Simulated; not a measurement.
## Single run: Sn2F3

The input file (plane waves):

```yaml
crystal:
  lattice:
    - [0.0, 3.487528, 0.0]
    - [7.012721, -1.743764, 0.0]
    - [1.591544, 0.0, -6.464989]
  atoms:
    - { symbol: Sn, position: [0.0905, 0.181, 0.2054] }
    - { symbol: Sn, position: [0.9095, 0.819, 0.7946] }
    - { symbol: Sn, position: [0.65866, 0.31732, 0.68598] }
    - { symbol: Sn, position: [0.34134, 0.68268, 0.31402] }
    - { symbol: F, position: [0.1645, 0.329, 0.8902] }
    - { symbol: F, position: [0.8355, 0.671, 0.1098] }
    - { symbol: F, position: [0.1733, 0.3466, 0.4368] }
    - { symbol: F, position: [0.8267, 0.6534, 0.5632] }
    - { symbol: F, position: [0.4959, 0.9918, 0.7434] }
    - { symbol: F, position: [0.5041, 0.0082, 0.2566] }
  symmetry: { tolerance: 0.0003 }
kpoints:
  mp_grid: { grid: [5, 5, 3], shift: [0, 0, 0] }
magnetization:
  spin_polarized: false
scf:
  occupations: { method: fermi_dirac }
  convergence: { dr2_threshold: 1.0e-11 }
hamiltonian:
  pseudopotentials: { kind: paw }
  xc: pbe
basis:
  ecutwfc: 420
output:
  forces: true
  stress: true
  eigenvalues: true
  write_density: true
  write_potential: true
  elf: true
  volumetric_format: npy
accuracy: high
```

Run with:

```bash
dft run input.yaml --threads 1 --pin off --max-ram 2560MiB --backend cpu --events-out ev --progress --plain --runs-dir out
```

Origin of the cell: a known structure type with other elements, at an estimated volume, so it need not be a known compound.

The smearing width isn't typed, so it takes its default of 0.1 eV.

Output (shortened):

```
Pseudopotentials: kind: paw
Pseudopotential: Sn, paw, valence charge 14, recommended cutoff 420 eV (normal), Sn.paw
Pseudopotential: F, paw, valence charge 7, recommended cutoff 420 eV (normal), F.paw
Functional definition: PBE
  exchange = pbe_x(kappa = kappa, mu = beta*pi^2/3)
  correlation = pbe_c(beta = beta)
Crystal: 10 atoms, lattice volume = 158.115 Å³
Basis set: ecut = 420 eV, 3081 PW (Γ), exchange–correlation on 54×120×108 points (8 copies of the dense FFT grid, shifted against one another)
Bands: 59, of which v1, the nominal top of the filled ones, is band 49 counted from 1 (48 counted from 0)
Symmetry: 4 space group operations
Space group: C2/m (ITA 12), of the structure as read, at distance tolerance 1.6e-3 Å
k-points: 24 of 75
[… 4 lines left out …]
Initial density: superposition of atomic densities (neutral atoms: chi_scale 0, normalization atom), corrected by the library's trained network
Functional: x = pbe(κ = 0.804, μ = 0.219515), c = pbe(β = 0.066725)
SCF iter   1: F=—  HF=-28941.487084 eV  Δρ=7.15e-3  dr2=1.51e-1  defer=3
SCF iter   2: F=—  HF=-28941.468971 eV  Δρ=4.40e-3  dr2=4.11e-2  defer=14
SCF iter   3: F=—  HF=-28941.461774 eV  Δρ=1.53e-3  dr2=1.12e-2  defer=14
SCF iter   4: F=—  HF=-28941.459712 eV  Δρ=6.15e-4  dr2=1.35e-3  defer=14
SCF iter   5: F=—  HF=-28941.459539 eV  Δρ=1.31e-4  dr2=9.40e-5  defer=14
SCF iter   6: F=—  HF=-28941.459523 eV  Δρ=3.76e-5  dr2=3.99e-6  defer=14
SCF iter   7: F=—  HF=-28941.459529 eV  Δρ=1.69e-5  dr2=6.94e-7  defer=14
SCF iter   8: F=—  HF=-28941.459529 eV  Δρ=6.49e-6  dr2=9.87e-8  defer=14
SCF iter   9: F=—  HF=-28941.459529 eV  Δρ=2.26e-6  dr2=1.19e-8  defer=14
SCF iter  10: F=—  HF=-28941.459529 eV  Δρ=6.46e-7  dr2=1.04e-9  defer=14
SCF iter  11: F=—  HF=-28941.459529 eV  Δρ=2.21e-7  dr2=8.82e-11  defer=14
SCF iter  12: F=—  HF=-28941.459529 eV  Δρ=1.10e-7  dr2=2.67e-11  defer=14
SCF iter  13: F=-28941.459529 eV  HF=-28941.459529 eV  Δρ=3.32e-8  dr2=2.08e-12
SCF 1 converged in 13 iterations: F = -28941.459529 eV  dr2 = 2.08e-12
SCF converged after 13 iterations
Free energy (F): -28941.459529 eV
Harris-Foulkes:  -28941.459529 eV  (|F-HF|=7.28e-12)
Internal energy: -28941.311331 eV  (E = F + TS)
E sigma→0 (E₀):  -28941.385430 eV
Entropy (-TS):   -0.148198 eV (-14.820 meV/atom)
Fermi energy:    11.152955 eV
--- Per-component energies (eV) ---
  E_band       = -513.576120
  E_kinetic    = 2013.307125
  E_local      = -7215.842825  (includes V_loc(G=0)·N_el)
  E_nonlocal   = 309.952786
  E_hartree    = 3592.169401
  E_xc         = -2022.337187
  E_vxc        = -1013.416809  (∫ρ·V_xc dr)
  E_paw        = -17733.363636  (= ΣΔE_a)
  E_vpaw       = -1791.927495  (= ΣTr[D̂ρ^β])
  E_aug_tail   = 0.012266  (compensation charges beyond the density's cutoff)
  E_ewald      = -7885.209260
  E_smearing   = -0.148198  (= −TS)
  Σ components = -28941.459529   (vs F -28941.459529, Δ=0.00e0)
--- Forces (eV/Å), atoms counted from 1 ---
  atom   1  Sn     0.857938     0.000000     0.109001
  atom   2  Sn    -0.857938     0.000000    -0.109001
  atom   3  Sn     0.089099     0.000000    -0.025259
  atom   4  Sn    -0.089099     0.000000     0.025259
  atom   5  F      1.082245     0.000000     0.634657
  atom   6  F     -1.082245     0.000000    -0.634657
  atom   7  F      0.071210     0.000000    -0.665244
  atom   8  F     -0.071210     0.000000     0.665244
  atom   9  F      1.211410     0.000000     0.509987
  atom  10  F     -1.211410     0.000000    -0.509987
  max |Σ_I F_I| component: 2.22e-16 eV/Å
--- Stress (GPa, compression-positive) ---
       31.798302       0.000000       1.755577
        0.000000      38.123603       0.000000
        1.755577       0.000000      30.677221
  P = ⅓ Tr σ = 33.5330 GPa (335.330 kbar)
```

Caveats: no spin, though holes on the anions or broken bonds may carry moments; the given cell is far from equilibrium, with atoms too close or a volume far off; the k mesh is coarse if the cell is a metal.

Time: 11 s on 1 thread of Intel(R) Xeon(R) 6975P-C (Granite Rapids) (shared host), peak memory 0.54 GiB, from the program's own first density.
